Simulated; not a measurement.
The elements of this relaxed trial crystal are hidden behind letters.

```
lattice vectors (Å)
   7.4428    0.0000    0.0000
  -3.7214    6.4457    0.0000
   0.0000    0.0000    5.2718
fractional positions
X 0.0000 0.3532 0.2521
X 0.0000 0.3532 0.7479
X 0.6468 0.6468 0.7479
X 0.6468 0.6468 0.2521
X 0.3532 0.0000 0.2521
X 0.3532 0.0000 0.7479
X 0.6667 0.3333 0.0000
X 0.3333 0.6667 0.0000
Z 0.2871 0.2871 0.0000
Z 0.0000 0.7129 0.0000
Z 0.7129 0.0000 0.0000
Z 0.6667 0.3333 0.5000
Z 0.3333 0.6667 0.5000
Z 0.0000 0.0000 0.5000
```

Method: DFT PBE, scalar-relativistic, plane waves, PAW. Cutoff 420 eV, Γ-centred 6×6×6 mesh (14-atom cell), Gaussian smearing of 0.10 eV, no spin polarisation.

```
Space group                               : P-62m (No. 189)
Conventional cell                         : a = 7.443 Å, c = 5.272 Å
Volume per atom                           : 18.07 Å³
Density                                   : 8.01 g/cm³
Energy over the elements                  : +0.02 eV/atom
Gap on the 6×6×6 mesh of the 14-atom cell : 0 eV (a metal)
```

Energies are uncorrected and count from the elements' standard states at the same level.

Problem. X is a d-block element of period 4 and Z is a p-block element of period 5. Which elements are they?

Solution. X = Cu, Z = Sn, so the formula is Cu4Sn3. Density times volume gives a mean mass of 8.01 × 18.07/1.6605 = 87.2 u per atom, and this set has 87.2 u. Among the elements that the hints allow, noble gases aside, only these give it. Cu on a site of symmetry m is surrounded by 4 Cu at 2.61–2.75 Å, 4 Sn at 2.74–2.76 Å and 2 Sn at 2.94–2.99 Å; Cu on a site of symmetry -6 is surrounded by 5 Sn at 2.64–2.67 Å and 6 Cu at 2.75 Å; Sn on a site of symmetry m2m has 6 Cu at 2.67–2.76 Å, 2 Cu at 2.99 Å and 2 Sn at 3.39 Å; 2 more sites not described.

A later test with randomly moved atoms came back to the same energy, though modes that don't fit the test's cell weren't probed.

Of two of the runs behind this (PBE cell relaxation; inputs of 14 atoms), the shorter took 74 s of wall time and the longer 6.2 min, on one thread of Intel Xeon 6975P-C (Granite Rapids). Launch command: `dft run input.yaml --threads 1 --pin off --max-ram 2560MiB --backend cpu --events-out ev --progress --plain --runs-dir out`. The hosts were shared with other jobs. The program was a development build.
